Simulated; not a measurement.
# What settings do to one calculation: an added P started as a split pair with a P atom in chalcopyrite MgSiP2, 17 atoms, charge −1

unnamed code (PAW, plane waves), atoms fixed. The base input:

```yaml
crystal:
  lattice:
    - [5.732952, -0.000035, -0.000007]
    - [-0.000035, 5.732952, -0.000007]
    - [-0.000012, -0.000012, 10.082218]
  atoms:
    - { symbol: Mg, position: [0.021721, 0.000253, 0.983528] }
    - { symbol: Mg, position: [0.990814, 0.491750, 0.243215] }
    - { symbol: Mg, position: [0.494468, 0.985454, 0.754169] }
    - { symbol: Mg, position: [0.521202, 0.503305, 0.499514] }
    - { symbol: Si, position: [0.997734, 0.002482, 0.501407] }
    - { symbol: Si, position: [0.465299, 0.994924, 0.263314] }
    - { symbol: Si, position: [0.503124, 0.481286, 0.004349] }
    - { symbol: Si, position: [0.009884, 0.476067, 0.757911] }
    - { symbol: P, position: [0.282721, 0.240841, 0.128382] }
    - { symbol: P, position: [0.075895, 0.095313, 0.616353] }
    - { symbol: P, position: [0.698498, 0.733397, 0.131689] }
    - { symbol: P, position: [0.738457, 0.225072, 0.372217] }
    - { symbol: P, position: [0.248856, 0.789834, 0.385455] }
    - { symbol: P, position: [0.239114, 0.679624, 0.877317] }
    - { symbol: P, position: [0.820816, 0.755509, 0.629967] }
    - { symbol: P, position: [0.730281, 0.275839, 0.883263] }
    - { symbol: P, position: [0.320495, 0.398308, 0.625231] }
kpoints:
  mp_grid: { grid: [2, 2, 2], shift: [0.5, 0.5, 0.5] }
hamiltonian:
  xc: pbesol
total_charge: -1
scf:
  occupations: { method: fermi_dirac, width: 0.01 }
output:
  forces: true
  eigenvalues: true
  populations: true
  charged_corrections: { epsilon: 10 }
  write_density: true
  write_potential: true
  elf: true
  volumetric_format: npy
```

Command:

```sh
dft run in.yaml --threads 8 --pin off --max-ram 13300MiB --runs-dir r --events-out ev --progress --plain
```

It converged in 9 iterations and 1.8 s of wall time on 8 threads of a Platinum 8488C processor, on a host shared with other runs; peak host memory 0.81 GiB; largest force component 64.70 eV/Å. The cutoff was the default, 420 eV. The base isn't a converged reference: it has few k points, and its atoms are unrelaxed, some of them close together, so close that their PAW spheres overlap, which can drive the changes below. Each run below changes the keys shown and caps the iterations.

```tsv
run	changed	ending	iterations	free energy less the base (meV per atom)	rms change of forces (eV/Å)	change of pressure (GPa)	wall time (s, shared host)
1	mixing beta 0.1, max_iter 60	converged	10	0.0	0.000	–	1.4 CPU
2	xc pbe0, max_iter 70	converged	20	other zero	0.396	–	21 CPU
3	n_extra_bands 1, max_iter 70, total_charge 5	converged	10	other zero	1.096	–	1.6 CPU
4	n_extra_bands 60, mixing algorithm broyden, max_iter 80	converged	10	0.0	0.000	–	2.5 CPU
5	occupations tetrahedron, max_iter 80	converged	9	0.0	0.000	–	1.5 CPU
6	n_extra_bands 1, mixing beta 0.4, max_iter 80	converged	9	0.0	0.000	–	1.3 CPU
```

«Other zero»: another functional, charge or dispersion term moves the zero of energy, so the difference says nothing of accuracy.

Runs with exact exchange count the iterations of all their loops.

**Question.** Which changes leave the result alone, and which of the same physical model moves the forces most?

**Answer.** The forces move by under 0.002 eV/Å in runs 1, 4, 5, 6. Among the runs with the same functional, charge and dispersion term, none moves them by over 0.01 eV/Å.

Hardware used for the timed runs behind this: 8 threads of Intel Xeon Platinum 8488C. The machines were shared with other jobs. The program was a development build.
